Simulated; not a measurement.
## TiGe2 under strain — electric field gradients

The cell is an entry of the Crystallography Open Database (COD), relaxed with PBE at fixed cell and then changed (z stretched by 3 %, ions relaxed).

```
Ti Ge
1.0
     0.00000    4.29700    4.56496
     2.51500    0.00000    4.56496
     2.51500    4.29700    0.00000
Ti Ge
2 4
Direct
  0.00000 0.00000 0.00000
  0.25000 0.25000 0.25000
  0.66999 0.66999 0.33001
  0.33001 0.33001 0.66999
  0.58001 0.58001 0.91999
  0.91999 0.91999 0.58001
```

Atoms are numbered from 1 in the order listed; like atoms form one site, named after its first atom.

The numbers come from a DFT calculation (PBE, plane waves and PAW, scalar-relativistic, 420 eV cutoff, Γ-centred 12×12×12 k-points, Fermi–Dirac smearing 0.05 eV).

C_Q = eQV_zz/h, which is 24.18 MHz for Q = 1 b and V_zz = 10²¹ V/m²; η = (V_xx − V_yy)/V_zz. ν_Q = 3|C_Q|/[2I(2I − 1)].

⁴⁹Ti: I = 7/2, Q = 247.0 mb; ⁷³Ge: I = 9/2, Q = -196.0 mb. Quadrupole moments are those of Pyykkö's year-2017 table.

Task: Which values are expected at the nuclei?

Result: 

| site | atoms (order as listed) | first shell | C_Q (MHz) | η | ν_Q (MHz) |
| --- | --- | --- | --- | --- | --- |
| Ti | 1, 2 | 4 Ge at 2.59 Å; also 6 Ge at 2.96–3.01 Å | -24.1 | 0.91 | 1.72 |
| Ge | 3, 4, 5, 6 | 2 Ti at 2.59 Å, 2 Ge at 2.62 Å; also 3 Ge at 2.91–3.10 Å, 3 Ti at 2.96–3.01 Å | 62.2 | 0.14 | 2.59 |

With no gap above 0.1 eV, as in a metal, the gradients converge slowly in k; expect changes of a tenth or more on a denser mesh.

Cost: the run behind this (6 atoms in its input) took 2.9 min of wall time on one thread of Intel Xeon Platinum 8488C (Sapphire Rapids), with a peak memory of 1.4 GiB. The command was `dft run input.yaml --threads 1 --pin off --max-ram 3072MiB --backend cpu --events-out ev --progress --plain --runs-dir out`. The host was shared with other jobs. The program was a development build.
